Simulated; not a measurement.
An input:

```yaml
crystal:
  lattice:
    - [2.5638910108, 0.0, 0.0]
    - [0.0, 2.5638910108, 0.0]
    - [0.0, 0.0, 2.5638910108]
  atoms:
    - { symbol: Pd, position: [0.0, 0.0, 0.0] }
hamiltonian:
  xc: revpbe
  pseudopotentials:
    kind: paw
    paw:
      Pd: "pseudopotentials/Pd.paw"
basis:
  ecutwfc: 420
  fft_grid_basis: typed
kpoints:
  mp_grid: { grid: [13, 13, 13], shift: [0, 0, 0] }
magnetization:
  spin_polarized: false
scf:
  occupations: { method: fermi_dirac, width: 0.1 }
  lower_state_search: "off"
output:
  stress: true
  write_density: true
  write_potential: true
  elf: true
  volumetric_format: npy
```

and its output:

```
Engine: dft, aarch64-unknown-linux-gnu
Pseudopotentials: kind: paw
Pseudopotential: Pd, paw, valence charge 18, recommended cutoff 420 eV (normal) 
Functional definition: revPBE
  parameter kappa = 1.245
  parameter beta = 0.06672455060314922
  exchange = pbe_x(kappa = kappa, mu = beta*pi^2/3)
  correlation = pbe_c(beta = beta)
Crystal: 1 atoms, lattice volume = 16.854 Å³
Basis set: ecut = 420 eV, 341 PW (Γ)
Bands: 13, of which v1, the nominal top of the filled ones, is band 9 counted from 1 (8 counted from 0)
Symmetry: 48 space group operations
Space group: Pm-3m (ITA 221), of the structure as read, at distance tolerance 2.6e-5 Å
k-points: 84 of 2197
Non-local potential: Pd, projectors of the file, l = 0: 2, l = 1: 2, l = 2: 2, l = 3: 1
PAW form: soft (Blöchl's): semilocal exchange-correlation on the pseudo side does not see the compensation charge
PAW frozen core: Pd, regenerated for the run's functional, and the local potential with it (the file was generated under x = pbe(κ = 0.804, μ = 0.2195149727645171), c = pbe(β = 0.06672455060314922))
PAW one-centre angular grid: Pd, 590 points (default); XC on 64 Gauss nodes
Initial density: superposition of atomic densities (neutral atoms: chi_scale 0, normalization atom), corrected by the library's trained network
Initial wavefunctions: pseudopotential atomic-orbital guess
Functional: x = revpbe(κ = 1.245, μ = 0.2195149727645171), c = pbe(β = 0.06672455060314922)
SCF iter   1: F=—  HF=-6977.846872 eV  |F-HF|=—  |Δ(HF+E_count)|=         —  Δρ=9.36e-3  dr2=8.70e-3  ethr=1.77e-3  ⟨swp⟩=5.0  Hψ=6250  notcnv=0
SCF iter   2: F=—  HF=-6977.844910 eV  |F-HF|=—  |Δ(HF+E_count)|=   1.96e-3  Δρ=3.84e-3  dr2=8.04e-4  ethr=4.83e-5  ⟨swp⟩=1.0  Hψ=1764  notcnv=0
SCF iter   3: F=—  HF=-6977.844865 eV  |F-HF|=—  |Δ(HF+E_count)|=   4.45e-5  Δρ=1.04e-3  dr2=8.91e-5  ethr=4.47e-6  ⟨swp⟩=1.0  Hψ=1092  notcnv=0
SCF iter   4: F=—  HF=-6977.844862 eV  |F-HF|=—  |Δ(HF+E_count)|=   3.34e-6  Δρ=1.14e-4  dr2=9.46e-7  ethr=4.95e-7  ⟨swp⟩=2.3  Hψ=1492  notcnv=0
iter 5 did not close the SCF: its close was put off for the readings that it lacked (scf_convergence_deferred on its scf_iter line)
SCF iter   5: F=-6977.844863 eV  HF=-6977.844863 eV  |F-HF|=6.42e-10  |Δ(HF+E_count)|=   1.12e-6  Δρ=8.01e-6  dr2=8.28e-9  ethr=5.25e-9  ⟨swp⟩=2.3  Hψ=1772  notcnv=0
SCF iter   6: F=-6977.844863 eV  HF=-6977.844863 eV  |F-HF|=1.46e-10  |Δ(HF+E_count)|=   2.93e-9  Δρ=1.43e-6  dr2=3.29e-10  ethr=4.60e-11  ⟨swp⟩=4.5  Hψ=5274  notcnv=0
SCF 1 converged in 6 iterations: F = -6977.844863 eV  dr2 = 3.29e-10
SCF converged after 6 iterations
Free energy (F): -6977.844863 eV
Harris-Foulkes:  -6977.844863 eV  (|F-HF|=1.46e-10)
Internal energy: -6977.803810 eV  (E = F + TS)
E sigma→0 (E₀):  -6977.824337 eV
Entropy (-TS):   -0.041053 eV (-41.053 meV/atom)
Fermi energy:    16.872633 eV
--- Per-component energies (eV) ---
  E_band       = -188.148252
  E_kinetic    = 515.480662
  E_local      = -2028.387119  (includes V_loc(G=0)·N_el)
  E_nonlocal   = 217.115472
  E_hartree    = 824.700290
  E_xc         = -168.714952
  E_vxc        = -211.381571  (∫ρ·V_xc dr)
  E_paw        = -3756.420243  (= ΣΔE_a)
  E_vpaw       = -330.375551  (= ΣTr[D̂ρ^β])
  E_aug_tail   = 0.000228  (compensation charges beyond the density's cutoff)
  E_ewald      = -2581.499985
  E_core_change = -0.078162  (= ΣΔE_core)
  E_smearing   = -0.041053  (= −TS)
  E_closure    = 0.000000  (closes the sum)
  Σ components = -6977.844863   (vs F -6977.844863, Δ=0.00e0)
--- Stress (GPa, compression-positive) ---
       11.211521      -0.000000       0.000000
        0.000000      11.211521       0.000000
        0.000000       0.000000      11.211521
  P = ⅓ Tr σ = 11.2115 GPa (112.115 kbar)
--- Band table (eV; the first three rows and the last of 84) ---
  k-point 0: bands = ["-67.2044", "-32.7028", "-32.7028", "-32.7028", "10.5689", "11.9955", "11.9955", "16.8458", "16.8458", "16.8458", "33.6690", "33.6690", "33.6690"]
  k-point 1: bands = ["-67.2017", "-32.7297", "-32.7006", "-32.7006", "10.7276", "12.0230", "12.1278", "16.7346", "16.7346", "16.8547", "32.4595", "33.9343", "33.9343"]
  k-point 2: bands = ["-67.1943", "-32.8037", "-32.6945", "-32.6945", "11.1394", "12.1001", "12.5608", "16.4382", "16.4382", "16.8794", "30.1590", "34.6835", "34.6835"]
  k-point 83: bands = ["-67.0685", "-33.0558", "-33.0552", "-33.0552", "12.6811", "12.7309", "12.7309", "18.0333", "18.0333", "27.5587", "28.0730", "28.5621", "28.5621"]
```

Timing: the revPBE equation of state behind this took 1.8 s (wall time) on 2 threads (processor not recorded). The program was a development build.
